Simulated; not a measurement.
This log comes from an electronic-structure code, run on zincblende SiC. The cell was relaxed with r2SCAN and then strained (epitaxial -3.0 % in the xy plane, free normal strain +1.89 %), with the atoms relaxed again with r2SCAN; k points keep the names of the unstrained zone.

The cell:
```cif
data_structure
_symmetry_space_group_name_H-M 'P 1'
_symmetry_Int_Tables_number 1
_cell_length_a 3.0641
_cell_length_b 3.0641
_cell_length_c 2.9878
_cell_angle_alpha 60.820
_cell_angle_beta 60.820
_cell_angle_gamma 58.360
_cell_volume 19.81
loop_
_atom_site_label
_atom_site_type_symbol
_atom_site_fract_x
_atom_site_fract_y
_atom_site_fract_z
_atom_site_occupancy
Si1 Si 0.00000 0.00000 0.00000 1
C1 C 0.25000 0.25000 0.25000 1
```

Output, abridged:
```
scf.n_extra_bands = 4 over 4 filled bands (N_el = 8.0): the run solves 8 bands
Pseudopotential: Si, paw, valence charge 4, recommended cutoff 420 eV
Pseudopotential: C, paw, valence charge 4, recommended cutoff 420 eV
Crystal: 2 atoms, lattice volume = 19.811 Å³
Basis set: ecut = 420 eV, 371 PW (Γ)
Symmetry: 8 space group operations
Space group: I-4m2 (ITA 119)
k-points: 102 of 1000 (time reversal used)
preconditioner: auto → none  [insulator: Δε(μ)=1.036 eV  σ=0.020 eV  ℏωp=23.6 eV]
Free energy (F): -887.083092 eV
Fermi energy:    10.700422 eV
--- Per-component energies (eV) ---
  E_band       = 32.300801
  E_kinetic    = 138.093303
  E_local      = -101.530054
  E_nonlocal   = 52.406870
  E_hartree    = 31.564983
  E_xc         = -106.275364
  E_vxc        = -110.374378
  E_paw        = -612.293940
  E_vpaw       = -9.424878
  E_ewald      = -289.048902
--- Forces (eV/Å), atoms counted from 1 ---
  atom   1  Si      0.00000      0.00000      0.00000
  atom   2  C       0.00000      0.00000      0.00000
--- Stress (GPa, compression-positive) ---
       18.429009       0.000000       0.000000
        0.000000      18.429009       0.000000
        0.000000       0.000000       4.315873
  P = ⅓ Tr σ = 13.7246 GPa (137.246 kbar)
--- Band table (eV; the first three rows and the last of 102) ---
  k-point 0: bands = [-5.7102, 9.8019, 10.1694, 10.1694, 16.7438, 17.6311, 17.6311, 17.7369]
  k-point 1: bands = [-5.5077, 9.0041, 9.7929, 10.0575, 16.9337, 17.7926, 17.8988, 18.1234]
  k-point 2: bands = [-4.9086, 6.8684, 9.4019, 9.8014, 16.5351, 18.1297, 18.3731, 19.2610]
  k-point 101: bands = [-0.7460, 1.6812, 7.1446, 7.1446, 11.6829, 15.0995, 24.7153, 24.7153]
```

Levels at the listed points, from bands.tsv (eV from the Fermi energy, bands near the gap, counted from 0):
```tsv
# k_distance	band_0	band_1	band_2	band_3	band_4	band_5	band_6	band_7
# fermi_ev = 10.700422
# [0, 0, 0] at k_distance = 0.000000
# [-0.5, -0.5, 0] at k_distance = 1.415618
# [-0.375, -0.375, 0.25] at k_distance = 1.941350
# [-0.375, 0, 0.375] at k_distance = 2.844808
# [0, 0, 0.5] at k_distance = 3.748265
# [-0.5, -0.25, 0.25] at k_distance = 4.774804
# [0.054688, 0.054688, 0.109375] at k_distance = 6.313578
# [0, 0.5, 0.5] at k_distance = 7.647883
# levels_relative_to = fermi_ev
0.000	-16.411	-0.898	-0.531	-0.531	6.043	6.931	6.931	7.036
1.416	-11.446	-9.019	-3.556	-3.556	0.982	4.399	14.015	14.015
1.941	-11.292	-8.344	-6.408	-2.938	2.907	7.989	11.753	11.830
2.845	-11.111	-7.885	-6.385	-3.501	2.304	7.040	11.078	12.710
3.748	-12.672	-9.436	-2.042	-1.399	4.867	6.673	7.145	9.663
4.775	-10.977	-7.851	-5.824	-5.500	4.842	9.084	9.598	10.027
6.314	-16.244	-1.308	-1.203	-0.529	6.295	6.865	7.047	7.562
7.648	-11.042	-8.384	-4.143	-4.058	0.520	3.536	12.946	14.591
```
In order the rows are Γ, X, U, K, L, W, Γ–K (0.15), X.

Q: Reconstruct the input.

A:
```yaml
crystal:
  # lattice and atoms as above
kpoints:
  mp_grid: { grid: [10, 10, 10] }
  band_path:
    path:
      - [0.0, 0.0, 0.0]
      - [-0.5, -0.5, 0.0]
      - [-0.375, -0.375, 0.25]
      - [-0.375, 0.0, 0.375]
      - [0.0, 0.0, 0.5]
      - [-0.5, -0.25, 0.25]
      - [0.054688, 0.054688, 0.109375]
      - [0.0, 0.5, 0.5]
    npoints: 1
hamiltonian:
  xc: pbe
scf:
  occupations: { method: fermi_dirac, width: 0.02 }
  n_extra_bands: 4
output:
  forces: true
  stress: true
  eigenvalues: true
```
A single point prints forces and stress when the output block asks for them. The lines shown narrow the functional down without fixing it; this is the one that was run. Keys that aren't typed take their defaults; thresholds and the kind of smearing can't be read off these lines.

Run as `dft run input.yaml --threads 2 --pin off --max-ram 20275MiB --backend cpu --events-out ev --progress --plain --runs-dir out`. Wall time 0.98 s on 2 threads of AMD EPYC 7R13 Processor (Zen 3), on a shared host, load about 3.6 per core; peak host memory 0.51 GiB.

Spin-unpolarised throughout; all numbers are computed.
